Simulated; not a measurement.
All numbers below come from DFT PBE, scalar-relativistic, plane waves, PAW. All cells share a 420 eV cutoff and Γ-centred k meshes spaced at most about 0.3 Å⁻¹ (about 0.25 or finer for metals, 2π included). No spin polarisation.

These are static total energies at zero pressure.

Two relaxed structures of Ti2W3:

A.

```
CELL_PARAMETERS angstrom
2.79905 0.00000 0.00000
-1.39952 2.42404 0.00000
0.00000 0.00000 24.45115
ATOMIC_POSITIONS crystal
Ti 0.33333 0.66667 0.14997
Ti 0.33333 0.66667 0.35002
Ti 0.66667 0.33333 0.85003
Ti 0.66667 0.33333 0.64997
W 0.33333 0.66667 0.75000
W 0.33333 0.66667 0.94983
W 0.33333 0.66667 0.55017
W 0.66667 0.33333 0.05017
W 0.66667 0.33333 0.25000
W 0.66667 0.33333 0.44983
```

B.

```
CELL_PARAMETERS angstrom
2.24951 1.29875 4.59923
-2.24951 1.29875 4.59923
0.00000 -2.59751 4.59923
ATOMIC_POSITIONS crystal
Ti 0.79690 0.79690 0.79690
Ti 0.20310 0.20310 0.20310
W 0.40295 0.40295 0.40295
W 0.59705 0.59705 0.59705
W 0.00000 0.00000 0.00000
```

Problem. Which would you expect to be lower, and how large is the difference?

Solution. B is lower, by 0.40 eV/atom. A has Ti and W ordered on hcp sites, space group P6_3/mmc (No. 194), 16.6 Å³/atom and no gap on its mesh; B has Ti and W ordered on bcc sites, space group R-3m (No. 166), 16.1 Å³/atom and no gap. Counting all near atoms (those within 1.25 times the shortest distance at each site; a plus sign parts nearer from farther groups), A has Ti 12, W 12 and B has Ti 8+6, W 8+6. In A, Ti is surrounded by 6 Ti at 2.80 Å and 6 W at 2.93 Å; W on a site of symmetry -6m2 is surrounded by 6 W at 2.80 Å and 6 Ti at 2.93 Å; W on a site of symmetry 3m has 9 W at 2.80–2.94 Å and 3 Ti at 2.93 Å. In B, Ti has 5 W at 2.73–2.80 Å, 3 Ti at 2.79 Å and 6 W at 3.16–3.18 Å; around W on a site of symmetry 3m lie 4 W at 2.68–2.77 Å, 4 Ti at 2.73–2.76 Å, 3 Ti at 3.18 Å and 3 W at 3.23 Å; W on a site of symmetry -3m has 6 W at 2.77 Å, 2 Ti at 2.80 Å and 6 Ti at 3.16 Å. Both come from invented guesses.

Spin–orbit coupling, which can matter for W, is left out. Cells relaxed within their symmetry can be saddle points.
